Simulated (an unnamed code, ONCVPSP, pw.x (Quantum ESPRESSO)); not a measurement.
# What a changed setting does to a pw.x run (fcc Mo)

Potential: optimised norm-conserving Vanderbilt (ONCV), ONCVPSP 4.0.1.1 (patched build), PBE; core [Ar] 3d10, reference 4s2 4p6 4d5 5s1; waves: 4s+5s: rc 2.10 bohr, ncon 4, nbas 8, qcut 4.8 1/bohr, 2 projectors; 4p: rc 1.76 bohr, ncon 5, nbas 9, qcut 8.2 1/bohr, 1 projector; 4d: rc 2.35 bohr, ncon 4, nbas 9, qcut 7.9 1/bohr, 1 projector; local part: polynomial inside 1.40 bohr (lpopt 4, dvloc0 6 Ha); core correction: Teter function, fcfact 4.5, rcfact 1.55.

The reference run (k-mesh 14³, cutoffs 65/260 Ry, Fermi–Dirac 0.01 Ry, mixing_beta 0.4, conv_thr 1e-9, no spin) gives 1.47 GPa at 16.027 Å³/atom, where all-electron LAPW gives 0.44 GPa. This run, with its own iteration cap, changes ecutrho/ecutwfc to 1, a wrong or extreme entry chosen on purpose.

```
&control
  calculation='scf', prefix='x', pseudo_dir='./', outdir='./tmp', tstress=.true., disk_io='none'
/
&system
  ibrav=0, nat=1, ntyp=1, ecutwfc=65, ecutrho=65, nbnd=15,
  occupations='smearing', smearing='fd', degauss=0.01
/
&electrons
  conv_thr=1e-09, mixing_beta=0.4, electron_maxstep=70
/
ATOMIC_SPECIES
Mo 1.0 Mo.UPF
CELL_PARAMETERS angstrom
  0.00000000 2.00112437 2.00112437
  2.00112437 0.00000000 2.00112437
  2.00112437 2.00112437 0.00000000
ATOMIC_POSITIONS crystal
Mo 0.0000 0.0000 0.0000
K_POINTS automatic
14 14 14 0 0 0
```

```bash
pw.x < Mo.scf.in > Mo.scf.out
```

Problem. How does the run end?

Solution. It stops with "set_cutoff: ecutrho <= ecutwfc?!?".

```
Error in routine set_cutoff (1):
     ecutrho <= ecutwfc?!?
```

The run took about 0.1 s on one core of a shared host (Neoverse-N1, 64 threads, 124 GiB, load 55).

Quantum ESPRESSO was version 7.5.
